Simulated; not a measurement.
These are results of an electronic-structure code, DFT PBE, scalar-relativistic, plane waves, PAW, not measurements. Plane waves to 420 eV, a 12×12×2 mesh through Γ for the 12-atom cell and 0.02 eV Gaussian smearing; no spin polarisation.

Energies over the elements count from the elements' standard structures at the same level, with no fitted energy shifts.

Q: Find a candidate hexagonal semiconductor made of Cd, Se and Zn, with a gap near 0.6 eV, a formation energy near −0.64 eV/atom and a density near 5.28 g/cm³, in a cell of 12 atoms.

A: ZnCd₂Se₃, space group P6_3mc (No. 186). Zn has 4 Se at 2.48–2.57 Å; Cd on its first site is surrounded by 4 Se at 2.65–2.68 Å; Cd on its second site is surrounded by 4 Se at 2.65–2.67 Å; Se on its first site has 3 Zn at 2.57 Å and 1 Cd at 2.68 Å; 2 more sites not described.

```cif
data_structure
_symmetry_space_group_name_H-M 'P 1'
_symmetry_Int_Tables_number 1
_cell_length_a 4.2620
_cell_length_b 4.2620
_cell_length_c 21.0884
_cell_angle_alpha 90.000
_cell_angle_beta 90.000
_cell_angle_gamma 120.000
_cell_volume 331.75
loop_
_atom_site_label
_atom_site_type_symbol
_atom_site_fract_x
_atom_site_fract_y
_atom_site_fract_z
_atom_site_occupancy
Zn1 Zn 0.33333 0.66667 0.66801 1
Zn2 Zn 0.66667 0.33333 0.16801 1
Cd1 Cd 0.33333 0.66667 0.00625 1
Cd2 Cd 0.33333 0.66667 0.33246 1
Cd3 Cd 0.66667 0.33333 0.50625 1
Cd4 Cd 0.66667 0.33333 0.83246 1
Se1 Se 0.33333 0.66667 0.13334 1
Se2 Se 0.33333 0.66667 0.45911 1
Se3 Se 0.33333 0.66667 0.78582 1
Se4 Se 0.66667 0.33333 0.28582 1
Se5 Se 0.66667 0.33333 0.63334 1
Se6 Se 0.66667 0.33333 0.95911 1
```

- Volume per atom: 27.65 Å³
- Density: 5.28 g/cm³
- Energy over the elements: −0.635 eV/atom
- Gap on the 12×12×2 mesh of the 12-atom cell: 0.58 eV

The cell was found from a structure generator's guess, not taken from experiment. Other answers may fit too; this one was computed.

Kohn–Sham gaps at this level usually fall short of measured ones. The reference form of Se is held partly by dispersion forces, which this level lacks. A structure relaxed within its symmetry needn't be a true minimum.

Wall times with 12 atoms in the input, where recorded: PBE single point, 43 s; PBE cell relaxation (2 runs), 4.2 to 19 min each. They ran on one thread of AMD EPYC (Zen 3). Launch command: `dft run input.yaml --threads 1 --pin off --max-ram 2560MiB --backend cpu --events-out ev --progress --plain --runs-dir out`. Each time covers all that its run computed. The hosts were shared, so the times are rough. The program was a development build.
